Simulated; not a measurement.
# Rb3Li2GaMo4O16: ⁸⁷Rb NMR of the central transition

Cell: a measured structure from the Crystallography Open Database (COD), its atoms then relaxed with PBE in this cell.

```cif
data_structure
_symmetry_space_group_name_H-M 'P 1'
_symmetry_Int_Tables_number 1
_cell_length_a 10.2827
_cell_length_b 10.2827
_cell_length_c 10.2827
_cell_angle_alpha 109.539
_cell_angle_beta 109.539
_cell_angle_gamma 109.336
_cell_volume 836.94
loop_
_atom_site_label
_atom_site_type_symbol
_atom_site_fract_x
_atom_site_fract_y
_atom_site_fract_z
_atom_site_occupancy
Rb1 Rb 0.00000 0.00000 0.00000 1
Rb2 Rb 0.75000 0.25000 0.50000 1
Rb3 Rb 0.37500 0.48807 0.61307 1
Rb4 Rb 0.51193 0.12500 0.88693 1
Rb5 Rb 0.87500 0.76193 0.38693 1
Rb6 Rb 0.23807 0.62500 0.11307 1
Li7 Li 0.37500 0.00052 0.12552 1
Li8 Li 0.99948 0.12500 0.37448 1
Li9 Li 0.87500 0.24948 0.87448 1
Li10 Li 0.75052 0.62500 0.62552 1
Ga11 Ga 0.50000 0.50000 0.00000 1
Ga12 Ga 0.25000 0.75000 0.50000 1
Mo13 Mo 0.41202 0.37435 0.24778 1
Mo14 Mo 0.62565 0.87343 0.03767 1
Mo15 Mo 0.12657 0.16424 0.75222 1
Mo16 Mo 0.83576 0.58798 0.96233 1
Mo17 Mo 0.33798 0.08576 0.46233 1
Mo18 Mo 0.12435 0.66202 0.74778 1
Mo19 Mo 0.62343 0.87565 0.53767 1
Mo20 Mo 0.91424 0.37657 0.25222 1
O21 O 0.48574 0.51286 0.17717 1
O22 O 0.48714 0.66431 0.97288 1
O23 O 0.33569 0.30857 0.82283 1
O24 O 0.69143 0.51426 0.02712 1
O25 O 0.26426 0.94143 0.52712 1
O26 O 0.26286 0.73574 0.67717 1
O27 O 0.41431 0.73714 0.47288 1
O28 O 0.05857 0.58569 0.32283 1
O29 O 0.35503 0.17793 0.11737 1
O30 O 0.82207 0.93944 0.17709 1
O31 O 0.06056 0.23765 0.88263 1
O32 O 0.76235 0.64497 0.82291 1
O33 O 0.39497 0.01235 0.32291 1
O34 O 0.92793 0.60503 0.61737 1
O35 O 0.68944 0.07207 0.67709 1
O36 O 0.98765 0.31056 0.38263 1
O37 O 0.24555 0.37523 0.25395 1
O38 O 0.62477 0.87873 0.87032 1
O39 O 0.12127 0.99160 0.74605 1
O40 O 0.00840 0.75445 0.12968 1
O41 O 0.50445 0.25840 0.62968 1
O42 O 0.12523 0.49555 0.75395 1
O43 O 0.62873 0.87477 0.37032 1
O44 O 0.74160 0.37127 0.24605 1
O45 O 0.55505 0.44133 0.44311 1
O46 O 0.55867 0.00178 0.11372 1
O47 O 0.99822 0.11194 0.55689 1
O48 O 0.88806 0.44495 0.88628 1
O49 O 0.19495 0.13806 0.38628 1
O50 O 0.19133 0.80505 0.94311 1
O51 O 0.75178 0.80867 0.61372 1
O52 O 0.86194 0.24822 0.05689 1
```

Atoms are numbered from 1 in the order listed; like atoms form one site, named after its first atom.

All values are calculated (DFT, r2SCAN, plane waves and PAW, scalar-relativistic, 500 eV cutoff, Γ-centred 3×3×3 k-points, Fermi–Dirac smearing 0.02 eV), not measured.

⁸⁷Rb has I = 3/2 and Q = 133.5 mb (Pyykkö 2018); at 28.2 T its Larmor frequency is ν₀ = 394.3 MHz. Only the quadrupole interaction is simulated: positions count from each site's isotropic chemical shift, and J coupling is left out, as are shift anisotropy and dipolar coupling, which fast spinning averages.

(1) Simulate the second-order pattern (fast magic-angle spinning, Gaussian broadening 0.4 kHz) of site Rb3 (12 O at 2.98–3.35 Å).

Results:

(1) The calculation gives C_Q = -8.18 MHz and η = 0.53, so ν_Q = 4.09 MHz and the centre of gravity lies at -11.8 ppm (-4.64 kHz).

(offset (kHz), height): (-11.66, 0), (-11.27, 1), (-10.88, 7), (-10.50, 9), (-10.11, 9), (-9.73, 9), (-9.34, 10), (-8.95, 16), (-8.57, 27), (-8.18, 30), (-7.79, 32), (-7.41, 35), (-7.02, 39), (-6.63, 46), (-6.25, 77), (-5.86, 100), (-5.48, 78), (-5.09, 71), (-4.70, 69), (-4.32, 72), (-3.93, 81), (-3.54, 96), (-3.16, 78), (-2.77, 64), (-2.38, 56), (-2.00, 51), (-1.61, 47), (-1.23, 44), (-0.84, 41), (-0.45, 28), (-0.07, 4), (0.32, 0)

The largest force is 0.5 eV/Å, so the atoms aren't at the calculated equilibrium and relaxing them would move these values. Without spin–orbit coupling (the program notes it for Rb) the gradients can shift by some per cent, and by up to a factor of two, as the program warns.

The run behind this (52 atoms in its input) took 2.1 min (wall time) on 4 threads of Intel Xeon Platinum 8259CL (Skylake/Cascade Lake). The command was `dft run input.yaml --threads 4 --pin off --max-ram 8192MiB --backend cpu --events-out ev --progress --plain --runs-dir out`. The host was shared with other jobs. The program was a development build.
